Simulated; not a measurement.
Method: DFT PBE, scalar-relativistic, plane waves, PAW. All cells share a 420 eV cutoff and Γ-centred k meshes spaced at most about 0.3 Å⁻¹ (about 0.25 or finer for metals, 2π included). No spin polarisation.

These are static total energies at zero pressure.

Question: Order these relaxed structures of Ba3SbS2 by energy, lowest first, with the energy over the lowest of them.
A.

```xyz
6
Lattice="8.1759 0.0000 0.0000 -4.0879 7.0805 0.0000 0.0000 0.0000 4.0172" Properties=species:S:1:pos:R:3 pbc="T T T"
Ba    2.0440    3.5403    2.0086
Ba    4.0879    0.0000    2.0086
Ba   -2.0440    3.5403    2.0086
Sb    0.0000    0.0000    0.0000
S     4.0879    2.3602    0.0000
S     0.0000    4.7203    0.0000
```

B.

```xyz
6
Lattice="2.2428 1.2949 12.4506 -2.2428 1.2949 12.4506 0.0000 -2.5897 12.4506" Properties=species:S:1:pos:R:3 pbc="T T T"
Ba    0.0000    0.0000   27.3529
Ba    0.0000    0.0000    9.9989
Ba    0.0000    0.0000   18.6759
Sb    0.0000    0.0000    0.0000
S     0.0000    0.0000    4.3476
S     0.0000    0.0000   33.0042
```

C.

```xyz
6
Lattice="4.1982 0.0000 0.0000 0.0000 4.1982 0.0000 0.0000 0.0000 14.8449" Properties=species:S:1:pos:R:3 pbc="T T T"
Ba    0.0000    0.0000   11.3706
Ba    0.0000    0.0000    3.4743
Ba    2.0991    2.0991    7.4224
Sb    0.0000    0.0000    0.0000
S     2.0991    2.0991   10.3936
S     2.0991    2.0991    4.4513
```

Answer: B (0 meV/atom), A (249 meV/atom), C (442 meV/atom). Forms: B R-3m; A P6/mmm; C P4/mmm. Counting S or Sb atoms around Ba (for each partner element, those within 1.25 times its shortest distance or 1.15 times the sum of covalent radii, where it is the nearest in units of that sum or under 1.3; a plus sign parts groups by distance over the sum of covalent radii; a slash parts the counts of unlike sites): B has Ba 6; A has Ba 4+4; C has Ba 2/5. All come from invented guesses. The lowest form computed isn't among them: it has space group P-3m1 (No. 164), 36.6 Å³/atom and lies 26 meV/atom below the best shown.

Spin–orbit coupling, which can matter for Sb, is left out. In R-3m, P6/mmm, P4/mmm an odd number of electrons in the primitive cell allows no gap without spin; a larger cell or a magnetic state could open one. A magnetic state wasn't ruled out in cells without spin, among them R-3m, P6/mmm, P4/mmm. Cells relaxed within their symmetry can be saddle points. Some candidate types were left out of the draw beforehand, so a known form may be missing.
